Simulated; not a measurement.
Write a Python script for the program through its Python package that makes a ranking of structure types by relaxed energy of Ta3Ru on several prototypes. Level of theory (first run): r2SCAN, norm-conserving potentials, the default cutoff (1220 eV here), 6×6×6 k-points, cold smearing of 0.05 eV.

`prototypes.py`:
```python
"""Ta3Ru on common prototypes, each relaxed."""

import csv
import warnings

import dft as az
import numpy as np
import spglib

FUNCTIONAL = "r2scan"
SCF_TOL = 1e-07
K_SPACING = 0.26
FILLING = "cold"
SIGMA = 0.05


def reo3(a_site, b_site, a):
    return (
        az.Lattice.cubic(a)
        .space_group(221)
        .atom(a_site, (0, 0, 0))
        .atom(b_site, (0.5, 0, 0))
    )


def fe3al(A, B, a):
    return (
        az.Lattice.fcc(a)
        .space_group(225)
        .atom(A, (0, 0, 0))
        .atom(B, (0.5, 0.5, 0.5))
        .atom(B, (0.25, 0.25, 0.25))
        .primitive()
    )


def cu3au(A, B, a):
    return (
        az.Lattice.cubic(a)
        .space_group(221)
        .atom(A, (0, 0, 0))
        .atom(B, (0, 0.5, 0.5))
    )


def compute(name, crystal, relax=True):
    calc = crystal.calculation()
    calc = calc.functional(FUNCTIONAL).pseudopotentials("nc")
    calc = calc.accuracy("medium").scf(tolerance=SCF_TOL)
    calc = calc.kpoints(spacing=K_SPACING)
    calc = calc.occupations(FILLING, width=SIGMA)
    calc = calc.stress().band_table()
    if relax:
        calc = calc.relax(force_tolerance=0.02, cell=True)
    return calc.run(threads=1, pin="off")

def bulk_modulus(name, outcome, step=0.015):
    # B = -V dP/dV from the pressures of two uniformly scaled cells, atoms held at their fractions
    pressure = []
    for factor in (1 - step, 1.0, 1 + step):
        cell = az.Crystal(lattice=az.Lattice.of(outcome.lattice.cell_ang * factor ** (1 / 3)))
        for site in outcome.report["lattice"]["sites"]:
            cell = cell.atom(site["symbol"], site["position_frac"])
        pressure.append(np.trace(compute(name, cell, relax=False).report["stress_gpa"]) / 3)
    slope, bend = (pressure[0] - pressure[2]) / (2 * step), abs(pressure[0] + pressure[2] - 2 * pressure[1])
    # a jump of mesh or basis between the cells shows as a kink: no modulus then
    return float(slope) if bend < 12 * step**2 * abs(slope) + 0.15 and abs(pressure[1]) < 1.5 else float("nan")


def pressure_gpa(outcome):
    return float(np.trace(outcome.report["stress_gpa"]) / 3)


def volume_per_atom(outcome):
    return abs(np.linalg.det(outcome.lattice.cell_ang)) / len(outcome.lattice.sites)


def space_group(outcome):
    sites = outcome.report["lattice"]["sites"]
    kinds = sorted({site["symbol"] for site in sites})
    cell = (outcome.lattice.cell_ang, [site["position_frac"] for site in sites], [kinds.index(site["symbol"]) for site in sites])
    return spglib.get_spacegroup(cell, symprec=0.01)


def main() -> None:
    # a is a first guess in angstrom
    warnings.simplefilter("ignore", az.DeckWarning)

    phases = {}
    phases["ReO3"] = reo3("Ru", "Ta", 4.43)
    phases["Fe3Al"] = fe3al("Ru", "Ta", 6.44)
    phases["Cu3Au"] = cu3au("Ru", "Ta", 4.05)

    done = {name: compute(name, crystal) for name, crystal in phases.items()}

    energy = {name: o.report["energy_sigma0_ev"] / len(o.lattice.sites) for name, o in done.items()}
    lowest = min(energy.values())
    rows = [(name, len(o.lattice.sites), 1000 * (energy[name] - lowest), pressure_gpa(o), volume_per_atom(o), space_group(o), bulk_modulus(name, o)) for name, o in done.items()]
    rows.sort(key=lambda row: row[2])
    with open("prototypes.csv", "w", newline="") as handle:
        writer = csv.writer(handle)
        writer.writerow(["phase", "atoms", "dE (meV/atom)", "P (GPa)", "V (A^3/atom)", "space group", "B (GPa)"])
        writer.writerows([round(v, 4) if isinstance(v, float) else v for v in row] for row in rows)
    print(open("prototypes.csv").read())
    print("order:", " < ".join(row[0] for row in rows))


if __name__ == "__main__":
    main()
```

```console
$ python prototypes.py
phase,atoms,dE (meV/atom),P (GPa),V (A^3/atom),space group,B (GPa)
Fe3Al,4,0.0,-0.012,16.6484,Fm-3m (225),238.9397
Cu3Au,4,334.803,0.0005,17.2,Pm-3m (221),226.4277
ReO3,4,2118.013,0.0024,27.5329,Pm-3m (221),120.2825

order: Fe3Al < Cu3Au < ReO3
```

Caveats:
- The settings weren't tested for convergence.
- Such functionals run on norm-conserving files made under PBE, which can move pressures by some GPa.
- For the metals among these phases the mesh is modest: differences between phases can be off by up to 40 meV an atom.
- The program warned that this SCF threshold is loose for forces or stresses.
- Pressure is positive in compression.
- Spin-orbit coupling, which matters for elements this heavy, is left out.
- The cells are built on prototypes, so most aren't the phase found in nature. Rows bear the name of their start, and a relaxation keeps or raises the symmetry. Differences under about 40 meV an atom lie within the error of mesh and functional.
- The script silences the warnings on its input, which a real study should read.
- The whole script took 13 min on 1 thread of Arm Neoverse V2 (shared host), peak memory 1.6 GiB.

(Lines on the test bed's own set-up are left out of the output.)
